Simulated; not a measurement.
**GeSe (GeS-type puckered monolayer) from LDA to hybrids**

All numbers come from an electronic-structure code. These are computed values for a non-magnetic cell that may be hypothetical; none is a measurement.

Structure: GeSe as a GeS-type puckered monolayer, at its r2SCAN minimum. The sheet's in-plane cell has a = 4.727 Å, b = 3.767 Å (γ = 90.0°), and its outermost atoms lie 2.60 Å apart along the normal. Ge has 3 Se at 2.53–2.56 Å; Se has 3 Ge at 2.53–2.56 Å.

Relaxed lattice by functional, symmetry kept:

| functional | k mesh | a (Å) | b (Å) | thickness (Å) |
| --- | --- | --- | --- | --- |
| PBE | 6×6×1 | 4.296 | 3.965 | 2.60 |
| r2SCAN | 6×6×1 | 4.727 | 3.767 | 2.60 |
| PBEsol | 6×6×1 | 4.085 | 3.932 | 2.64 |
| LDA | 6×6×1 | 4.040 | 3.897 | 2.62 |

Band edges at fixed r2SCAN geometry:
```
    level  k mesh  gap (eV)      kind                    edges  least direct gap (eV)
      LDA   6×8×1      1.42  indirect  Γ–X (0.80) → Y–Γ (0.25)                   1.58
      PBE   6×8×1      1.51  indirect  Γ–X (0.80) → Y–Γ (0.25)                   1.68
  PBE+SOC   6×8×1      1.48  indirect  Γ–X (0.80) → Y–Γ (0.25)                   1.67
   r2SCAN   6×8×1      1.80  indirect  Γ–X (0.80) → Y–Γ (0.25)                   1.98
    HSE06   4×6×1      2.09  indirect  Γ–X (0.80) → Y–Γ (0.25)                   2.31
HSE06+SOC   4×4×1      2.05  indirect  Γ–X (0.80) → Y–Γ (0.25)                   2.30
     PBE0   4×6×1      2.71  indirect  Γ–X (0.80) → Y–Γ (0.25)                   2.89
```
PBE: smearing of 0.02 eV; the others have fixed occupations.
Wave cutoffs: 420 eV, 500 eV (r2SCAN).
Points off the special ones are mesh points or PBE's searched band edges, reused at the other levels.

The HSE06 gap is indirect, 2.09 eV (Γ–X (0.80 of the way from Γ) to Y–Γ (0.25 of the way from Y)), below the direct gap of 2.31 eV at Γ–X (0.80 of the way from Γ). Spin-orbit coupling changes the PBE gap by -0.03 eV, to 1.48 eV.

r2SCAN covers 49 % of the step from PBE to HSE06. Among these functionals the gap stays indirect.

Only the levels marked +SOC include spin-orbit coupling.

The meshes of the hybrids are coarse, so their gaps aren't converged to the digits shown.
